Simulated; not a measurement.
# FeBiO3 under strain: Quadrupolar parameters

The cell is a structure deposited in the COD, relaxed with PBE at fixed cell and then changed (z stretched by 3 %, ions relaxed).

```xyz
10
Lattice="2.7899 1.6107 4.7628 -2.7899 1.6107 4.7628 0.0000 -3.2215 4.7628" Properties=species:S:1:pos:R:3 pbc="T T T"
Fe    0.0000    0.0000   11.1960
Fe    0.0000    0.0000    4.0519
Bi    0.0000    0.0000   -0.0140
Bi    0.0000    0.0000    7.1301
O    -1.1541   -1.0951    5.4367
O    -0.3714    1.5470    5.4367
O     1.5254   -0.4519    5.4367
O    -2.4185   -0.0637    7.8180
O     1.2644   -2.0626    7.8180
O     1.1541    2.1263    7.8180
```

Atom numbers follow the list; atoms alike are taken as one site, whose name carries the number of the first.

The numbers come from a DFT calculation (PBE, plane waves and PAW, scalar-relativistic, collinear spin, 420 eV cutoff, Γ-centred 8×8×8 k-points, Fermi–Dirac smearing 0.05 eV). Start moments as typed (μB): 5 on each Fe, none on the rest. The program fits them to the shells of the files, so those used differ somewhat.

C_Q = eQV_zz/h, which is 24.18 MHz for Q = 1 b and V_zz = 10²¹ V/m²; η = (V_xx − V_yy)/V_zz.

²⁰⁹Bi: I = 9/2, Q = -516.0 mb; ¹⁷O: I = 5/2, Q = -25.58 mb. Quadrupole moments are those of Pyykkö's year-2017 table.

**Question.** What field gradients does the calculation give at each kind of site?

**Answer.** 

```tsv
site	atoms (order as listed)	first shell	V_zz (10²¹ V/m²)	η	C_Q (MHz)
Fe	1, 2	6 O at 1.98–2.11 Å	0.91	0.00	–
Bi	3, 4	6 O at 2.32–2.52 Å	-20.5	0.00	256
O	5, 6, 7, 8, 9, 10	2 Fe at 1.98–2.11 Å, 2 Bi at 2.32–2.52 Å; also 1 Bi at 3.24 Å	-3.83	0.61	2.37
```

An axis of threefold or higher order runs through Fe and Bi, so V_zz lies along it and η is zero.

Fe has no stable isotope with a ground-state quadrupole moment in the table, so no C_Q is given.

Runs of this kind can end above the lowest electronic state. The run finds no gap above 0.1 eV (a metal, or nearly one), so the gradients can move by 10 % or more with the k-mesh. Spin–orbit coupling is left out, which by the program's warning shifts gradients at and beside heavy atoms such as Bi by some per cent, and by up to a factor of two. Semilocal functionals can leave a metal where correlation in the d or f shell opens a gap in the real compound, and that would change the values at and beside Fe. With these PAW files V_zz is typically within 2 to 3 % of all-electron values, but misses above 10 % occur on Fe. Measured BiFeO3 orders antiferromagnetically, but in this run all moments are parallel, as the start or the cell imposes: fields and spin densities carried over to other atoms belong to this order alone, and gaps, moments and gradients can differ too.

Timing: the run behind this (10 atoms in its input) took 3.8 min of wall time on 4 threads of Intel Xeon Platinum 8488C (Sapphire Rapids), with a peak memory of 1.3 GiB. Launch command: `dft run input.yaml --threads 4 --pin off --max-ram 8192MiB --backend cpu --events-out ev --progress --plain --runs-dir out`. The host was shared with other jobs. The program was a development build.
